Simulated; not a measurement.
Cu Kα1 powder pattern (kinematic, no thermal factors).
```
2θ (°)  relative intensity
 20.90                   5
 29.72                   4
 36.62                  59
 42.54                 100
 47.85                   2
 52.75                   1
 61.73                  56
 73.96                  23
 77.84                  17
```

The pattern is computed from a structure relaxed with DFT PBE, scalar-relativistic, plane waves, PAW. No spin polarisation. Its elements are N, Si, Ti.

Task: Give the structure.

Result: Ti$_{3}$SiN$_{4}$.
Space group Pm-3m (No. 221). a = 4.247 Å, b = 4.247 Å, c = 4.247 Å, α = 90.00°, β = 90.00°, γ = 90.00°
```tsv
atom	site	symmetry	x	y	z
Ti	3d	4/mm.m	0.0000	0.0000	0.5000
Si	1b	m-3m	0.5000	0.5000	0.5000
N	3c	4/mm.m	0.5000	0.5000	0.0000
N	1a	m-3m	0.0000	0.0000	0.0000
```

A pattern alone doesn't exclude other cells with like lines; this is the one computed.

Another cell of Ti3SiN4 relaxed alike, in P4/mmm, lies 116 meV/atom lower, so this cell isn't the stable form at this level.

The cell was found from a structure generator's guess, not taken from experiment.

Wall-clock times with 8 atoms in the input, where recorded: PBE cell relaxation (2 runs), 81 s to 3.6 min each; PBE single point, 2.7 min. They ran on one thread of Intel Xeon at 2.5 GHz (Skylake/Cascade Lake). The times give a sense of scale, and aren't a controlled comparison. The hosts were shared with other jobs. The program was a development build.
